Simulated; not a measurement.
All numbers below come from DFT PBE, scalar-relativistic, plane waves, PAW. All cells share a 420 eV cutoff and Γ-centred k meshes spaced about 0.3 Å⁻¹ or finer (0.25 for metals, 2π included). No spin polarisation in the final relaxations.

These are static total energies at zero pressure. All come from trial cells, and lower structures may exist.

Question: These unrelaxed guesses for Ru2S3 are each relaxed within their symmetry. Order them by the energy at which they end, lowest first.
A.

```
CELL_PARAMETERS angstrom
4.38673 0.00000 0.00000
-2.19337 3.79902 0.00000
0.00000 0.00000 6.93529
ATOMIC_POSITIONS crystal
Ru 0.33333 0.66667 0.23500
Ru 0.66667 0.33333 0.76500
S 0.33333 0.66667 0.63000
S 0.66667 0.33333 0.37000
S 0.00000 0.00000 0.00000
```

B.

```
CELL_PARAMETERS angstrom
4.07673 0.00000 0.00000
0.00000 4.07673 0.00000
0.00000 0.00000 6.62608
ATOMIC_POSITIONS crystal
Ru 0.50000 0.00000 0.00466
Ru 0.00000 0.50000 0.00466
S 0.00000 0.00000 0.87762
S 0.50000 0.50000 0.93569
S 0.50000 0.50000 0.36559
```

C.

```
CELL_PARAMETERS angstrom
3.96720 0.00000 0.00000
-1.98360 3.43569 0.00000
0.00000 0.00000 7.97547
ATOMIC_POSITIONS crystal
Ru 0.00000 0.00000 0.27198
Ru 0.00000 0.00000 0.72802
S 0.66667 0.33333 0.33408
S 0.66667 0.33333 0.66592
S 0.33333 0.66667 0.50000
```

Answer: C (ends in P-6m2, 0 meV/atom), A (ends in P-3m1, 91 meV/atom), B (ends in P4mm, 114 meV/atom).

No dispersion correction is applied, so the spacing and binding between layers, chains or molecules are poorly described (P-3m1, P4mm), and this can change margins and order among such cells. With atoms moved at random, P-6m2 came back. Without a clear test, and held by symmetry: P-3m1 and P4mm. Some structure types and database cells were kept out of the candidates from the start, so a known form may be missing.

Time and hardware: 6 of the runs behind this (PBE cell relaxation; inputs of 5 atoms) took 22 s to 3.9 min of wall time each (median 77 s), on one thread of Arm Neoverse V1. Launch command: `dft run input.yaml --threads 1 --pin off --max-ram 2560MiB --backend cpu --events-out ev --progress --plain --runs-dir out`. The hosts were shared, so the times are rough. The program was a development build.
